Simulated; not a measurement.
## Levels of theory for AlIn2N3 (ordering on zincblende)

All numbers come from a PAW code. No magnetic order. The prototype was imposed, so other structures may be more stable.

The cell is AlIn2N3 as one 6-atom ordering (I-4m2) on the zincblende lattice; cell and atoms were relaxed with r2SCAN. The symmetry is I-4m2 (No. 119, tetragonal); a = 3.369 Å, c = 14.455 Å in the conventional setting, 13.67 Å³ an atom. Al has 4 N at 1.94 Å; N has 2 Al at 1.94 Å and 2 In at 2.15 Å; In has 4 N at 2.14–2.15 Å; N has 4 In at 2.14 Å.

Relaxed lattice by functional, symmetry kept:
```
functional    k mesh  a (Å)   c (Å)  volume (Å³/atom)
       PBE  10×10×10  3.402  14.563             14.04
    r2SCAN  10×10×10  3.369  14.455             13.67
```

Gaps on the r2SCAN cell, each the least over its mesh and the special points:
```tsv
level	k mesh	gap (eV)	kind	edges	least direct gap (eV)	rough cost
PBE	10×10×10	0.51	direct	Γ	0.51	50 core-seconds
PBE+SOC	10×10×10	0.51	direct	Γ	0.51	3 core-minutes
r2SCAN	10×10×10	0.85	direct	Γ	0.85	90 core-seconds
HSE06	6×6×6	1.52	direct	Γ	1.52	15 core-minutes
PBE0	6×6×6	2.17	direct	Γ	2.17	15 core-minutes
```
PBE, PBE+SOC: smearing of 0.02 eV; the others have fixed occupations.
Wave cutoffs: 420 eV, 500 eV (r2SCAN).
Costs come from shared machines and give only the order; PBE's includes the band path. The runs had 4 threads of Arm Neoverse V1 (shared host).

With HSE06 the gap is 1.52 eV and direct, at Γ. Spin-orbit coupling changes the PBE gap by -0.001 eV, to 0.51 eV.

r2SCAN covers 33 % of the step from PBE to HSE06, while HSE06 needs about 10 times r2SCAN's rough cost (on a coarser mesh). For gaps to 0.1 eV, spin-orbit coupling (up to 0.01 eV here) can be left out. All these functionals give a gap of the same kind, direct.

Only the levels marked +SOC include spin-orbit coupling.
